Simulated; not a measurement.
input.yaml

```yaml
crystal:
  lattice:
    - [3.6074357568, 0.0, 0.0]
    - [-1.8037178784, 3.1241310079, 0.0]
    - [0.0, 0.0, 5.7809333061]
  atoms:
    - { symbol: Gd, position: [0.3333333333, 0.6666666667, 0.25], spin: 7.4 }
    - { symbol: Gd, position: [0.6666666667, 0.3333333333, 0.75], spin: 7.4 }
hamiltonian:
  xc: rpbe
  pseudopotentials:
    kind: paw
    paw:
      Gd: "pseudopotentials/Gd.paw"
basis:
  ecutwfc: 420
  fft_grid_basis: typed
kpoints:
  mp_grid: { grid: [13, 13, 7], shift: [0, 0, 0] }
magnetization:
  spin_polarized: true
scf:
  occupations: { method: fermi_dirac, width: 0.05 }
output:
  stress: true
```

and its output:

```
Engine: dft, x86_64-unknown-linux-gnu
Pseudopotentials: kind: paw
Pseudopotential: Gd, paw, valence charge 18, recommended cutoff 420 eV (normal) 
Functional definition: RPBE
  parameter kappa = 0.804
  parameter beta = 0.06672455060314922
  exchange = rpbe_x(kappa = kappa, mu = beta*pi^2/3)
  correlation = pbe_c(beta = beta)
Crystal: 2 atoms, lattice volume = 65.152 Å³
Basis set: ecut = 420 eV, 1243 PW (Γ)
Bands: 31, of which v1, the nominal top of the filled ones, is band 18 counted from 1 (17 counted from 0)
Symmetry: 24 space group operations
Space group: P63/mmc (ITA 194), of the structure as read, at distance tolerance 4.0e-5 Å
Magnetic group: BNS 194.263 (UNI 1493), of the structure as read, at distance tolerance 4.0e-5 Å
k-points: 84 of 1183
Non-local potential: Gd, projectors of the file, l = 0: 3, l = 1: 2, l = 2: 2, l = 3: 3
PAW form: soft (Blöchl's): semilocal exchange-correlation on the pseudo side does not see the compensation charge
PAW frozen core: Gd, regenerated for the run's functional, and the local potential with it (the file was generated under x = pbe(κ = 0.804, μ = 0.2195149727645171), c = pbe(β = 0.06672455060314922))
PAW one-centre angular grid: Gd, 590 points (default); XC on 64 Gauss nodes
Initial density: superposition of atomic densities (chi_scale 0.1, normalization cell)
Starting moments: Σ|m| = 14.8 μB on 2 of 2 sites
Initial wavefunctions: pseudopotential atomic-orbital guess
Functional: x = rpbe, c = pbe(β = 0.06672455060314922)
iter 1 solved again at ethr=1.09e-3 eV; its pass at ethr=3.10e-3 eV (dr2=3.91e-1 eV) is discarded
SCF iter   1: F=—  HF=-18685.783394 eV  |F-HF|=—  |Δ(HF+E_count)|=         —  Δρ=2.99e-2 (↑8.87e-3 ↓2.99e-2)  dr2=3.89e-1  dr2_m=1.97e-1  M=14.662 μB ∫|m|=14.662 μB  β_m=0.30  ethr=1.09e-3  ⟨swp⟩=1.0  Hψ=24778  notcnv=0
Mixer restart at iter 1: flushing history
spin=Collinear: Kerker preconditioning applied to the charge; magnetization (m = ρ↑ − ρ↓) channel mixes plain (no charge-response kernel on spin).
SCF iter   2: F=—  HF=-18685.943240 eV  |F-HF|=—  |Δ(HF+E_count)|=   1.60e-1  Δρ=2.51e-2 (↑8.02e-3 ↓2.51e-2)  dr2=2.81e-1  dr2_m=1.44e-1  M=14.735 μB ∫|m|=14.735 μB  β_m=0.37  ethr=1.08e-3  ⟨swp⟩=2.0  Hψ=6320  notcnv=0
SCF iter   3: F=—  HF=-18686.245834 eV  |F-HF|=—  |Δ(HF+E_count)|=   3.03e-1  Δρ=1.28e-2 (↑3.14e-3 ↓1.28e-2)  dr2=1.13e-1  dr2_m=2.84e-2  M=15.040 μB ∫|m|=15.040 μB  β_m=0.52  ethr=7.80e-4  ⟨swp⟩=3.1  Hψ=11471  notcnv=0  defer=16
SCF iter   4: F=—  HF=-18686.334395 eV  |F-HF|=—  |Δ(HF+E_count)|=   8.86e-2  Δρ=3.62e-3 (↑1.54e-3 ↓3.62e-3)  dr2=6.60e-3  dr2_m=2.46e-3  M=15.266 μB ∫|m|=15.266 μB  β_m=0.76  ethr=3.14e-4  ⟨swp⟩=3.1  Hψ=12226  notcnv=0  defer=14
SCF iter   5: F=—  HF=-18686.345552 eV  |F-HF|=—  |Δ(HF+E_count)|=   1.12e-2  Δρ=1.29e-3 (↑6.98e-4 ↓1.29e-3)  dr2=1.68e-3  dr2_m=3.81e-4  M=15.319 μB ∫|m|=15.319 μB  β_m=0.88  ethr=1.83e-5  ⟨swp⟩=2.4  Hψ=11207  notcnv=0  defer=24
SCF iter   6: F=—  HF=-18686.347180 eV  |F-HF|=—  |Δ(HF+E_count)|=   1.63e-3  Δρ=2.57e-4 (↑2.30e-4 ↓2.57e-4)  dr2=5.26e-5  dr2_m=2.50e-5  M=15.358 μB ∫|m|=15.358 μB  β_m=0.94  ethr=4.68e-6  ⟨swp⟩=2.0  Hψ=9587  notcnv=0  defer=24
SCF iter   7: F=—  HF=-18686.347405 eV  |F-HF|=—  |Δ(HF+E_count)|=   2.24e-4  Δρ=1.13e-4 (↑6.59e-5 ↓1.13e-4)  dr2=1.25e-5  dr2_m=3.00e-6  M=15.373 μB ∫|m|=15.373 μB  β_m=0.97  ethr=1.46e-7  ⟨swp⟩=2.4  Hψ=8539  notcnv=0  defer=24
SCF iter   8: F=—  HF=-18686.347444 eV  |F-HF|=—  |Δ(HF+E_count)|=   3.97e-5  Δρ=4.34e-5 (↑2.02e-5 ↓4.34e-5)  dr2=2.33e-6  dr2_m=3.44e-7  M=15.379 μB ∫|m|=15.379 μB  β_m=0.98  ethr=3.48e-8  ⟨swp⟩=2.2  Hψ=8561  notcnv=0  defer=24
SCF iter   9: F=—  HF=-18686.347450 eV  |F-HF|=—  |Δ(HF+E_count)|=   5.75e-6  Δρ=2.00e-5 (↑7.51e-6 ↓2.00e-5)  dr2=4.37e-7  dr2_m=4.54e-8  M=15.382 μB ∫|m|=15.382 μB  β_m=0.99  ethr=6.47e-9  ⟨swp⟩=2.6  Hψ=8445  notcnv=0  defer=24
SCF iter  10: F=—  HF=-18686.347451 eV  |F-HF|=—  |Δ(HF+E_count)|=   5.39e-7  Δρ=8.19e-6 (↑2.52e-6 ↓8.19e-6)  dr2=2.99e-8  dr2_m=1.49e-8  M=15.381 μB ∫|m|=15.381 μB  β_m=1.00  ethr=1.21e-9  ⟨swp⟩=2.1  Hψ=8520  notcnv=0  defer=24
SCF iter  11: F=-18686.347451 eV  HF=-18686.347451 eV  |F-HF|=3.97e-10  |Δ(HF+E_count)|=   7.79e-8  Δρ=2.29e-6 (↑3.75e-7 ↓2.29e-6)  dr2=2.41e-9  dr2_m=9.18e-10  M=15.382 μB ∫|m|=15.382 μB  ethr=8.31e-11  ⟨swp⟩=2.9  Hψ=18860  notcnv=0
SCF 1 converged in 11 iterations: F = -18686.347451 eV  dr2 = 2.41e-9
SCF converged after 11 iterations
Magnetization: 15.3817 μB (25.6909 up, 10.3091 down)
Absolute magnetization: 15.3817 μB (∫|ρ↑−ρ↓|, with the PAW one-centre terms)
Spin contamination: 0.0207 ħ² per cell (⟨S²⟩ above its minimum at these occupations)
Per-site moments (μB) at R_I (Å): [(7.387359005967401, 1.4696039332418651), (7.3873590059674, 1.4696039332418651)]
Free energy (F): -18686.347451 eV
Harris-Foulkes:  -18686.347451 eV  (|F-HF|=3.97e-10)
Internal energy: -18686.322318 eV  (E = F + TS)
E sigma→0 (E₀):  -18686.334884 eV
Entropy (-TS):   -0.025133 eV (-12.567 meV/atom)
Fermi energy:    12.574377 eV
--- Per-component energies (eV) ---
  E_band       = -53.577236
  E_kinetic    = 806.251986
  E_local      = -4200.550810  (includes V_loc(G=0)·N_el)
  E_nonlocal   = 576.114241
  E_hartree    = 1737.920159
  E_xc         = -467.420788
  E_vxc        = -505.709687  (∫ρ·V_xc dr)
  E_paw        = -12919.501436  (= ΣΔE_a)
  E_vpaw       = -205.527171  (= ΣTr[D̂ρ^β])
  E_aug_tail   = 0.000000  (compensation charges beyond the density's cutoff)
  E_ewald      = -4218.865954
  E_core_change = -0.269715  (= ΣΔE_core)
  E_smearing   = -0.025133  (= −TS)
  E_closure    = 0.000000  (closes the sum)
  Σ components = -18686.347451   (vs F -18686.347451, Δ=0.00e0)
--- Stress (GPa, compression-positive) ---
        2.955709       0.000000       0.000000
        0.000000       2.955709       0.000000
        0.000000       0.000000       2.934651
  P = ⅓ Tr σ = 2.9487 GPa (29.487 kbar)
```

With an open f shell the SCF can settle in more than one state.

Timing: the RPBE equation of state behind this (2 atoms in its input) took 4.7 s on 4 threads (processor not recorded). The program was a development build.
